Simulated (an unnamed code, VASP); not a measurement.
# AlN (V_N-V_Al) in two plane-wave programs

Aim: how closely do two programs agree when they are given the same cell, functional and k mesh? The cell is taken from a series of runs on this material, whose earlier steps may have relaxed, scaled, displaced or heated it; both programs get it as it stands.

Main program and level: unnamed code; plane waves, with VASP 6.6.1 beside it; r2SCAN.

**1. Set-up**

The cell holds 52 atoms: 26 Al and 26 N. Cell: a = 9.269 Å, b = 9.269 Å, c = 9.269 Å, α = 60.0°, β = 60.0°, γ = 60.0°. It derives from AlN (AlN (F-43m)). Nearest the centre at fractional (0.375, 0.375, 0.542): Al14 at 2.35 Å, Al22 at 2.35 Å, Al16 at 2.36 Å, N38 at 2.56 Å, N32 at 2.57 Å, N40 at 2.61 Å, N37 at 3.21 Å, N45 at 3.21 Å.

Structure file:

```xyz
52
Lattice="0.0000 6.5542 6.5542 6.5542 0.0000 6.5542 6.5542 6.5542 0.0000" Properties=species:S:1:pos:R:3 pbc="T T T"
Al    6.5580   13.1042    6.5588
Al    2.1906    8.7367    6.5614
Al    4.3768   10.9235    6.5548
Al    2.1954    6.5684    8.7323
Al    4.3740    8.7386    8.7373
Al    6.5461    4.3741    2.1874
Al   10.9241   13.1035   10.9246
Al    6.5526    2.1796    4.3734
Al    8.7399    4.3738    4.3901
Al    0.0214    2.1873    2.1786
Al    2.1920    4.3661    2.1833
Al    4.3825    6.5382    2.1879
Al    2.2051    2.1973    4.3430
Al    4.3883    4.3802    4.4006
Al   10.9223    8.7293    6.5616
Al    6.5257    4.3768    6.5446
Al    8.7515    6.5296    6.5585
Al    6.5568   10.9162    4.3703
Al    2.1880    6.5443    4.3735
Al    4.3818    8.7317    4.3898
Al    8.7373   10.9140    6.5614
Al    4.3852    6.5172    6.5442
Al    6.5371    8.7435    6.5583
Al   10.9212   10.9134    8.7450
Al    6.5533    6.5454    8.7410
Al    8.7397    8.7313    8.7419
N     1.1052    1.0980    1.0882
N     3.2869    3.2795    1.0941
N     5.4656    5.4579    1.0925
N     3.2933    1.0980    3.2723
N     5.4655    3.2874    3.2926
N     7.7730    5.3529    3.1632
N     5.4651    1.0896    5.4675
N     7.6375    3.2856    5.4676
N     9.8417    5.4567    5.4704
N     1.1054    3.2860    3.2724
N     3.2953    5.4575    3.2927
N     5.3611    7.7646    3.1641
N     3.2922    3.2843    5.4702
N     7.7941    7.7865    5.5950
N     5.4600    3.2837    7.6428
N     7.6389    5.4570    7.6386
N     9.8333    7.6376    7.6543
N     1.0971    5.4573    5.4676
N     3.2931    7.6298    5.4677
N     5.4639    9.8343    5.4704
N     3.2915    5.4522    7.6426
N     5.4645    7.6312    7.6387
N     7.6454    9.8252    7.6542
N     5.4648    5.4574    9.8363
N     7.6481    7.6400    9.8387
N     9.8329    9.8252    9.8423
```

**2. The unnamed code: single point, r2SCAN**

The unnamed code runs on its PAW soft_1 files.

With cell and atoms fixed, the geometry can't cause a difference; cores, projectors, grids and the points listed under the comparison can.

Contents of input.yaml:

```yaml
crystal:
  checkpoint: "../q0_M2.relax.run"
  host: checkpoint
basis:
  ecutwfc: 500
  xc_grid: 2
hamiltonian:
  xc: r2scan
  pseudopotentials: { kind: paw, paw: { folder: soft_1 } }
kpoints:
  mp_grid: { grid: [2, 2, 2], shift: [0.5, 0.5, 0.5] }
magnetization:
  spin_polarized: true
  initial_magnetization: 2
  spin_locking: { lock_magnetization: hard }
scf:
  occupations: { method: fermi_dirac, width: 0.01 }
  max_iter: 80
output:
  forces: true
  eigenvalues: true
  charged_corrections:
    epsilon: 4.64
    static_epsilon: 8.51
    defect_position: [0.375, 0.375, 0.541667]
  eigenstates: { localisation: true }
  populations: true
  efg: {}
  band_densities: [{ bands: [v1, v1] }, { bands: [c1, c1] }]
  write_density: true
  write_potential: true
  volumetric_format: npy
  elf: true
checkpoint:
  read: "../q0_M2.relax.run"
  write: "../q0_M2.point.run"
  compress: false
  write_wavefunctions: false
  write_every: 100000
```

Command:

```sh
> dft run input.yaml --threads 4 --pin off --max-ram 7536MiB --backend cpu --events-out ev --progress --plain --runs-dir out
```

Numbers of over 12 decimals in the logs are rounded to 6 here.

What it wrote:

```text
Warning: This run holds its total moment fixed (magnetization.spin_locking.lock_magnetization: hard) and mixes its density by anderson or broyden (scf.mixing.algorithm, typed or taken by auto). Slabs with a fixed moment have converged under broyden above another state at the same moment, at the default mixing steps and at smaller ones, and under scf.lower_state_search: standard, light or off a state that such a mixer [...]
crystal.checkpoint: the structure is that of <dir>, a `relax` run, at its step 6: its result, under r2scan at a charge of 0 e; 52 atoms read, 0 with a starting moment; crystal.structure_sha256 for this input is
Engine: dft, aarch64-unknown-linux-gnu
Pseudopotentials: kind: paw
Pseudopotential: Al, paw, valence charge 3, recommended cutoff 500 eV (meta_gga), soft_1/Al.paw
Pseudopotential: N, paw, valence charge 5, recommended cutoff 500 eV (meta_gga), soft_1/N.paw
Functional definition: r2SCAN
  parameter k0 = 0.174
  parameter k1 = 0.065
  parameter a1 = 4.9479
  exchange = r2scan_x(k0 = k0, k1 = k1, a1 = a1)
  correlation = r2scan_c
Crystal: 52 atoms, lattice volume = 563.102 Å³
Basis set: ecut = 500 eV, 14331 PW (Γ), exchange–correlation on 144×144×144 points (8 copies of the dense FFT grid, shifted against one another)
Bands: 157, of which v1, the nominal top of the filled ones, is band 104 counted from 1 (103 counted from 0)
Symmetry: 1 space group operations
Space group: P1 (ITA 1), of the structure as read, at distance tolerance 8.3e-5 Å
Magnetic group: BNS 1.1 (UNI 1), of the structure as read, at distance tolerance 8.3e-5 Å
k-points: 4 of 8 (time reversal used)
Non-local potential: Al, projectors of the file, l = 0: 2, l = 1: 2, l = 2: 1
Non-local potential: N, projectors of the file, l = 0: 2, l = 1: 2, l = 2: 1
PAW form: soft (Blöchl's): semilocal exchange-correlation on the pseudo side does not see the compensation charge
PAW frozen core: Al, regenerated for the run's functional (the file was generated under x = pbe(κ = 0.804, μ = 0.219515), c = pbe(β = 0.066725))
PAW frozen core: N, regenerated for the run's functional (the file was generated under x = pbe(κ = 0.804, μ = 0.219515), c = pbe(β = 0.066725))
PAW one-centre angular grid: Al, 302 points (default); XC on 160 Gauss nodes
PAW one-centre angular grid: N, 302 points (default); XC on 160 Gauss nodes
Initial density: read from a saved state, or passed on in memory by an earlier SCF of this step, an earlier step, the calling program or the single point that the run made first
Stability of the state it starts from, as read at its close in the collinear treatment: not read, because the mixer in use, unlike msr1, does not test its closes by its own steps (another_mixer); its run was given moments
Starting moments: Σ|m| = 2 μB on 52 of 52 sites; this step starts from the density that it was given
Initial wavefunctions: pseudopotential atomic-orbital guess — the wavefunctions supplied were not used: k-point sampling differs
Functional: x = r2scan, c = r2scan; τ floored in thin density (d = 2e-4 eV/Å³)
iter 1 solved again at ethr=7.65e-5 eV; its pass at ethr=3.10e-3 eV (dr2=1.59e-1 eV) is discarded
SCF iter   1: F=—  HF=-24131.262043 eV  |F-HF|=—  |Δ(HF+E_count)|=         —  Δρ=3.22e-3 (↑1.66e-3 ↓3.22e-3)  dr2=1.66e-1  dr2_τ=2.06e-3  dr2_m=1.06e-2  M=2.000 μB ∫|m|=2.279 μB  β_m=1.20  ethr=7.65e-5  ⟨swp⟩=10.0  Hψ=8390  notcnv=0
preconditioner: auto → Resta (q_TF=auto, 2.311 Å⁻¹)  ε∞=3.7  [insulator: Δε(μ)=0.137 eV  Ē_g=13.784 eV  σ=0.010 eV  W_gap=1.00  n_scr=112 (ndim 8)  ℏωp=22.6 eV  f_vac=0.000  D(μ)=0.07/eV (n_scr^D=0)  ε∞_Penn≈3.7]
spin=Collinear: Resta preconditioning applied to the charge; magnetization (m = ρ↑ − ρ↓) channel mixes plain (no charge-response kernel on spin).
SCF iter   2: F=—  HF=-24131.261257 eV  |F-HF|=—  |Δ(HF+E_count)|=   7.86e-4  Δρ=1.84e-3 (↑1.30e-3 ↓1.84e-3)  dr2=1.08e-1  dr2_τ=2.62e-4  dr2_m=9.51e-4  M=2.000 μB ∫|m|=2.261 μB  β_m=1.20  ethr=7.65e-5  ⟨swp⟩=2.9  Hψ=2432  notcnv=0  defer=94  κ⁻¹=1.0e0(r=1)
SCF iter   3: F=—  HF=-24131.244199 eV  |F-HF|=—  |Δ(HF+E_count)|=   1.71e-2  Δρ=1.05e-3 (↑1.01e-3 ↓1.05e-3)  dr2=2.53e-2  dr2_τ=2.97e-4  dr2_m=1.07e-3  M=2.000 μB ∫|m|=2.248 μB  β_m=1.20  ethr=5.21e-5  ⟨swp⟩=3.0  Hψ=2076  notcnv=0  defer=237  κ⁻¹=2.0e-1(r=2)
[...]
electrostatic potential = -1230.191027 V   contact ρ = 10108.218201 e/Å³   contact ρ_s (e/Å³): all electrons -0.001966, valence -0.001945
  atom  50  N  V_zz =    -0.228747   η = 0.0861   by run symmetry: allowed
            electrostatic potential = -515.953677 V   contact ρ = 1411.000724 e/Å³   contact ρ_s (e/Å³): all electrons -0.004609, valence -0.005434
  atom  51  Al V_zz =    +0.107988   η = 0.9337   by run symmetry: allowed
            electrostatic potential = -1230.355814 V   contact ρ = 10108.217567 e/Å³   contact ρ_s (e/Å³): all electrons -0.029151, valence -0.027926
  atom  52  N  V_zz =    -0.203158   η = 0.1135   by run symmetry: allowed
            electrostatic potential = -516.145011 V   contact ρ = 1411.274645 e/Å³   contact ρ_s (e/Å³): all electrons +0.060018, valence +0.134547
--- Band table (eV; the first three rows and the last of 8) ---
  k-point 0 ↑: bands = [... 100 lower, 6.0226, 6.0476, 6.1716, 6.5315, 6.8927, 10.7667, 11.1238, 11.4188, ... 49 higher]
  k-point 1 ↑: bands = [... 100 lower, 5.8786, 5.9559, 6.2219, 6.5483, 7.1147, 10.6489, 11.1123, 11.1145, ... 49 higher]
  k-point 2 ↑: bands = [... 100 lower, 5.9114, 6.0192, 6.1131, 6.3767, 7.1642, 10.4897, 10.9076, 11.1392, ... 49 higher]
  k-point 3 ↓: bands = [... 100 lower, 6.1269, 6.7724, 7.3283, 7.8130, 8.0948, 10.5531, 11.0164, 11.2339, ... 49 higher]
--- Löwdin populations: 52 sites ---
  site symbol       q [e]    m [muB]
     0     Al      1.8834     0.0002
     1      N      6.0538    -0.0013
     2     Al      1.8909     0.0000
     3      N      6.0479    -0.0000
     4     Al      1.8902    -0.0014
     5      N      6.0545    -0.0007
     6     Al      1.8839    -0.0166
     7      N      6.0533    -0.0003
     8     Al      1.8904     0.0008
     9      N      6.0388     0.0035
    10     Al      1.8903    -0.0164
    11      N      5.8815     0.5389
    12     Al      1.8827     0.0002
    13      N      6.0471    -0.0007
    14     Al      1.8885    -0.0004
    15      N      6.0376     0.0063
    16     Al      1.8917    -0.0166
    17      N      6.0553    -0.0004
    18     Al      1.8839    -0.0166
    19      N      6.0533    -0.0003
    20     Al      1.8903     0.0008
    21      N      6.0388     0.0035
    22     Al      1.8903    -0.0163
    23      N      5.8828     0.5360
[...]
44     Al      1.8876    -0.0184
    45      N      6.0347     0.0691
    46     Al      1.8829    -0.0047
    47      N      6.0473    -0.0006
    48     Al      1.8889    -0.0003
    49      N      6.0454    -0.0009
    50     Al      1.8828    -0.0060
    51      N      6.0330     0.0641
  spilling = 0.008119 (of n_electrons = 208.000000)
--- Band densities, each state counted as filled ---
  window                                       electrons  max residual (eV)  cut levels
  bands: [v1, v1]                    1.000000 + 1.000000             2.7e-4           0
  bands: [c1, c1]                    1.000000 + 1.000000             2.7e-4           0
```

Run time: 3.2 min. Hardware: 4 threads of Arm Neoverse N1, shared host; peak memory 2.8 GiB.

**3. VASP: single point, r2SCAN**

The same cell, functional, mesh and smearing now go to VASP, with its own data sets.

Lines of VASP's logs that name or quote its potential files are left out.

Contents of INCAR:

```
SYSTEM = AlN
PREC = Accurate
ENCUT = 580
EDIFF = 1E-06
NELM = 200
ISMEAR = -1
SIGMA = 0.01
LREAL = Auto
ALGO = Normal
METAGGA = R2SCAN
LASPH = .TRUE.
NBANDS = 144
ISPIN = 2
MAGMOM = 0 0 -0 -0 0 -0 0 -0 -0 -0 0 -0 -0 0 -0 0 -0 0 -0 -0 -0 0 -0 -0 -0 -0 -0 0 -0 -0 0 0.36 -0 0 -0 -0 0 0.36 0.03 0.43 0.03 0 0.05 -0 0 -0 0.03 0 0.05 -0 -0 0.05
LORBIT = 11
LWAVE = .FALSE.
LCHARG = .FALSE.
ISIF = 2
ISYM = 0
NUPDOWN = 2
GGA_COMPAT = .FALSE.
LMIXTAU = .TRUE.
KPAR = 4
```

Contents of POSCAR:

```
AlN
1.0
    0.0000000000      6.5541898631      6.5541898631
    6.5541898631      0.0000000000      6.5541898631
    6.5541898631      6.5541898631      0.0000000000
Al N
26 26
Direct
    0.9997376325      0.0009609918      0.9996272480
    0.9999258280      0.0011671768      0.3330678942
    0.9994795254      0.0006149614      0.6671660605
    0.9997651876      0.3325637610      0.0024000387
    0.9995069206      0.3335826353      0.3337772515
    0.0011738736      0.3325654406      0.6662041762
    0.9996640050      0.6671498633      0.9995895973
    0.0000288425      0.6672341057      0.3325259098
    0.0018243461      0.6679838506      0.6654993893
    0.3314304346      0.0009660791      0.0022914088
    0.3324121772      0.0006958013      0.3337485132
    0.3313591623      0.0024634307      0.6661936097
    0.3307236179      0.3319027628      0.0045350305
    0.3350864323      0.3363331934      0.3332118884
    0.3332666876      0.6678646368      0.9985998374
    0.3353390148      0.6631976096      0.3324505397
    0.3308335864      0.6698298901      0.6654201415
    0.6659633727      0.0008380302      0.9995657415
    0.6659712192      0.0013085745      0.3325184447
    0.6667231501      0.0030434164      0.6655053137
    0.6666021645      0.3344954326      0.9985895003
    0.6618836571      0.3365947662      0.3324733255
    0.6686341241      0.3319971840      0.6653944989
    0.6665362307      0.6677184003      0.9985722248
    0.6662176752      0.6674275550      0.3324424197
    0.6662494212      0.6675340451      0.6659165985
    0.0824645359      0.0835714127      0.0850554480
    0.0828936827      0.0840313016      0.4174687646
    0.0827583348      0.0839234288      0.7499793238
    0.0821614306      0.4171098219      0.0853637993
    0.0850193287      0.4173403888      0.4165601910
    0.0566876892      0.4259309195      0.7600239817
    0.0833052283      0.7509014065      0.0829382670
    0.0851138373      0.7491043653      0.4161866911
    0.0828019845      0.7518457559      0.7497449610
    0.4159906916      0.0832888489      0.0853703826
    0.4161331069      0.0862423269      0.4165398074
    0.4247348831      0.0580216589      0.7599385458
    0.4167037990      0.4179075794      0.0843970456
    0.4262483185      0.4273980095      0.7617771589
    0.4170306458      0.7490682543      0.0839799211
    0.4162804255      0.7491749315      0.4163211848
    0.4164242233      0.7514277178      0.7488786051
    0.7497327656      0.0844841911      0.0829085031
    0.7479482248      0.0862860762      0.4161581274
    0.7507253925      0.0839166376      0.7497310148
    0.7478602910      0.4181966337      0.0840000178
    0.7480281456      0.4174444004      0.4162993396
    0.7502110897      0.4176293056      0.7488659646
    0.7498191194      0.7509462633      0.0828377040
    0.7499496281      0.7511814680      0.4157234124
    0.7502501354      0.7514347483      0.7488186631
```

Contents of KPOINTS:

```
Points of the shifted mesh
8
Reciprocal
 0.2500000000  0.2500000000  0.2500000000 1
 0.2500000000  0.2500000000  0.7500000000 1
 0.2500000000  0.7500000000  0.2500000000 1
 0.2500000000  0.7500000000  0.7500000000 1
 0.7500000000  0.2500000000  0.2500000000 1
 0.7500000000  0.2500000000  0.7500000000 1
 0.7500000000  0.7500000000  0.2500000000 1
 0.7500000000  0.7500000000  0.7500000000 1
```

Potentials, in the order of the species: Al and N (PBE family, release 64).

Command:

```sh
> mpirun -np 8 vasp_std
```

What it wrote:

```text
[banner, memory and clock lines left out]
running    8 mpi-ranks, on    1 nodes
[...]
|                                                                             |
|           W    W    AA    RRRRR   N    N  II  N    N   GGGG   !!!           |
|           W    W   A  A   R    R  NN   N  II  NN   N  G    G  !!!           |
|           W    W  A    A  R    R  N N  N  II  N N  N  G       !!!           |
|           W WW W  AAAAAA  RRRRR   N  N N  II  N  N N  G  GGG   !            |
|           WW  WW  A    A  R   R   N   NN  II  N   NN  G    G                |
|           W    W  A    A  R    R  N    N  II  N    N   GGGG   !!!           |
|                                                                             |
|     For optimal performance we recommend to set                             |
|       NCORE = 2 up to number-of-cores-per-socket                            |
|     NCORE specifies how many cores store one orbital (NPAR=cpu/NCORE).      |
|     This setting can greatly improve the performance of VASP for DFT.       |
[...]
|                                                                             |
|     You enforced a specific xc type in the INCAR file but a different       |
|     [... a line on the potential file left out ...]
|     I HOPE YOU KNOW WHAT YOU ARE DOING!                                     |
|                                                                             |

 LDA part: xc-table for (None), standard interpolation
 POSCAR, INCAR and KPOINTS ok, starting setup
[...]
entering main loop
       N       E                     dE             d eps       ncg     rms          rms(c)
DAV:   1     0.831463927643E+03    0.83146E+03   -0.10564E+05  4608   0.147E+03
DAV:   2    -0.496059224393E+03   -0.13275E+04   -0.12608E+04  5752   0.294E+02
DAV:   3    -0.602636251359E+03   -0.10658E+03   -0.10556E+03  5608   0.892E+01
DAV:   4    -0.604387388178E+03   -0.17511E+01   -0.17464E+01  5392   0.120E+01
[...]
DAV:  22    -0.490520431587E+03   -0.26016E-05   -0.80400E-07  3312   0.324E-03    0.438E-03
DAV:  23    -0.490520432806E+03   -0.12194E-05   -0.12657E-06  3272   0.388E-03    0.201E-03
DAV:  24    -0.490520432149E+03    0.65723E-06   -0.38730E-07  2752   0.161E-03
   1 F= -.49052043E+03 E0= -.49052043E+03  d E =-.956859E-05  mag=     2.0000
```

OUTCAR, selected parts (step 3):

```text
 POSITION                                       TOTAL-FORCE (eV/Angst)
 -----------------------------------------------------------------------------------
      6.55805     13.10422      6.55877         0.022792      0.033271      0.069362
      2.19064      8.73669      6.56135         0.012391      0.024406     -0.023167
      4.37676     10.92351      6.55481         0.066046      0.068515     -0.000703
      2.19542      6.56838      8.73234        -0.072265     -0.031591      0.144167
      4.37400      8.73860      8.73732        -0.034574      0.022162      0.057083
      6.54613      4.37412      2.18739         0.171091      0.138056      0.043992
     10.92413     13.10349     10.92461        -0.003360      0.028255      0.062816
      6.55262      2.17963      4.37337         0.070072      0.005485      0.048341
      8.73990      4.37377      4.39005         0.103425      0.027033     -0.214689
      0.02135      2.18728      2.17859        -0.029393     -0.065660      0.145817
      2.19201      4.36614      2.18325         0.021048     -0.027815      0.054175
      4.38251      6.53815      2.18794         0.132180      0.176579      0.044458
      2.20508      2.19735      4.34298        -0.077233     -0.067563      0.122674
      4.38833      4.38015      4.40061        -0.164008     -0.163356     -0.125461
[...]
-----------------------------------------------------------------------------------
    total drift:                                0.004553      0.048916      0.037434

  FREE ENERGIE OF THE ION-ELECTRON SYSTEM (eV)
  ---------------------------------------------------
  free  energy   TOTEN  =      -490.5204321487 eV

  energy  without entropy=     -490.5204225801  energy(sigma->0) =     -490.52042736

 magnetization (x)
# of ion       s       p       d       tot
------------------------------------------
    1       -0.000   0.000   0.000   0.000
    2       -0.000   0.000   0.000  -0.000
    3       -0.000  -0.000   0.000  -0.001
    4       -0.002  -0.003   0.000  -0.005
    5        0.000   0.000   0.000   0.000
    6       -0.002  -0.002   0.000  -0.004
    7       -0.000   0.000   0.000   0.000
    8       -0.000  -0.000   0.000  -0.000
    9       -0.002  -0.002   0.000  -0.004
   10       -0.002  -0.003   0.000  -0.005
   11        0.000   0.000   0.000   0.000
   12       -0.002  -0.002   0.000  -0.004
   13       -0.002  -0.004   0.000  -0.006
[...]
--------------------------------------------------
tot          0.043   1.319   0.000   1.362
```

The run ends at a pressure of 0.04 GPa, with forces up to 0.30 eV/Å.

**4. Differences**

Known differences besides the potentials themselves: VASP starts from the moments at which the unnamed code ended; VASP keeps PBE cores, the unnamed code makes them for the functional; the cutoff is 500 eV in the unnamed code and 580 eV in VASP (PREC = Accurate, projectors in real space); site moments are counted in spheres of each program's own size. Total energies have different zeros and are not compared.

The two programs side by side:

```tsv
quantity	unnamed code	VASP	difference
total moment, fixed by the input (μB)	2.00	2.00	0.00
moment on N40 (μB)	0.43	0.42	+0.01
moment on N32 (μB)	0.36	0.36	+0.01
moment on N38 (μB)	0.36	0.36	+0.01
moment on N43 (μB)	0.05	0.05	0.00
moment on N49 (μB)	0.05	0.05	0.00
```

Forces on 10 of the 52 atoms, those with the largest forces and the largest differences (eV/Å; atoms numbered as in POSCAR):

```tsv
atom	unnamed code x, y, z	VASP x, y, z
Al6	0.182, 0.148, 0.055	0.171, 0.138, 0.044
Al9	0.093, 0.044, -0.228	0.103, 0.027, -0.215
Al12	0.143, 0.186, 0.055	0.132, 0.177, 0.044
Al13	-0.099, -0.092, 0.137	-0.077, -0.068, 0.123
Al14	-0.172, -0.172, -0.151	-0.164, -0.163, -0.125
Al16	0.195, -0.180, 0.187	0.169, -0.173, 0.179
Al17	0.029, 0.199, -0.085	0.041, 0.177, -0.063
Al20	0.040, 0.097, -0.220	0.023, 0.108, -0.207
Al22	-0.184, 0.201, 0.187	-0.176, 0.174, 0.178
Al23	0.196, 0.037, -0.084	0.173, 0.049, -0.064
```

The forces differ by 9.5 meV/Å r.m.s., which is 11.6 % of the r.m.s. force of 0.082 eV/Å (both taken over all components).

**5. Summary of results**

```
r.m.s. force difference (single point, r2SCAN) : 9.5 meV/Å
```

**Reading.** The r.m.s. force difference is 9.5 meV/Å (single point, r2SCAN), within the 12 meV/Å picked in this series as the mark of a large difference. How closely two codes agree says nothing of how well the functional describes the real material.

[Lines on the potential files, build, host, timing and source positions are cut from VASP's logs without a mark.]

[Logs are printed without paths, hosts, clocks, repeated set-up lines and the standing remarks that a program may print on its own settings, such as how far it seeks lower states.]

[Hosts, paths, dates, database ids (printed as entryN), source tags and the programs' standing remarks are cut or masked in the printed files.]

[VASP runs that did not converge can be left out without a line of their own.]
